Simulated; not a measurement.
## Structure optimisation: molybdenum, simple cubic

Theory: DFT, BLYP, plane waves (420 eV) with PAW, scalar-relativistic. (PAW data from PBE, frozen cores regenerated.)

k-point mesh 12×12×12, Fermi-Dirac smearing 0.1 eV, no spin polarisation. Cell and atoms relax.

Starting structure:

```yaml
crystal:
  lattice:
    - [2.5629259694, 0.0, 0.0]
    - [0.0, 2.5629259694, 0.0]
    - [0.0, 0.0, 2.5629259694]
  atoms:
    - { symbol: Mo, position: [0.0, 0.0, 0.0] }
hamiltonian:
  xc: blyp
  pseudopotentials:
    kind: paw
    paw:
      Mo: "pseudopotentials/Mo.paw"
basis:
  ecutwfc: 420
  fft_grid_basis: typed
kpoints:
  mp_grid: { grid: [12, 12, 12], shift: [0, 0, 0] }
magnetization:
  spin_polarized: false
scf:
  occupations: { method: fermi_dirac, width: 0.1 }
relax:
  max_steps: 60
  f_tol: 0.01
  cell: {}
```

Question: The pressure at the start is 19.0 GPa. By how much does the volume change?

Answer: From 16.83 to 18.46 Å³ per atom, 9.6 %. The final cell has a = 2.643 Å.

Question: How much energy does the relaxation gain?

Answer: 89.1 meV per atom.

Path of the relaxation (the plane waves are chosen anew near the end, which can shift the energy a little):

| step | E − E(final) (meV/atom) | V (Å³/atom) | P (GPa) | max force (eV/Å) |
| --- | --- | --- | --- | --- |
| 0 | 89.06 | 16.835 | 19.00 | 0.000 |
| 1 | 25.03 | 19.419 | -7.83 | 0.000 |
| 2 | 0.82 | 18.586 | -1.18 | 0.000 |
| 3 | 0.32 | 18.446 | 0.10 | 0.000 |
| 4 | 0.32 | 18.457 | 0.00 | 0.000 |
| 5 | 0.00 | 18.457 | 0.02 | 0.000 |

Timing: the BLYP relaxation behind this took 3.6 s on 2 threads of Arm Neoverse V1. The command was `dft run input.yaml --threads 2 --pin off --max-ram 5120MiB --backend cpu --events-out ev --progress --plain --runs-dir out`. The host was shared, so the time is rough. The program was a development build.
